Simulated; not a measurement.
# Sc, simple cubic: geometry optimisation

The calculation used DFT, PBE, plane waves (420 eV) with PAW, scalar-relativistic.

k-point mesh 10×10×10, Fermi-Dirac smearing 0.05 eV, starting moments 1.00 μB. Cell and atoms relax.

Starting structure:

```
Sc
1.0
     3.00008    0.00000    0.00000
     0.00000    3.00008    0.00000
     0.00000    0.00000    3.00008
Sc
1
Direct
  0.00000 0.00000 0.00000
```

Problem. What cell does the relaxation end in?

Solution. Pm-3m (spin ignored) with a = 2.975 Å; 26.33 Å³ per atom against 27.00 at the start (-2.5 %).

Problem. How much energy does the relaxation gain?

Solution. 1.9 meV per atom.

Problem. Which magnetic state does it end in?

Solution. ferromagnetic, net 0.84 μB per atom; moments 0.60 μB.

Time and hardware: a run of the PBE relaxation behind this took 4 s of wall time on 2 threads of Arm Neoverse V2, with a peak memory of 0.34 GiB. The host was shared, and the program was a development build.
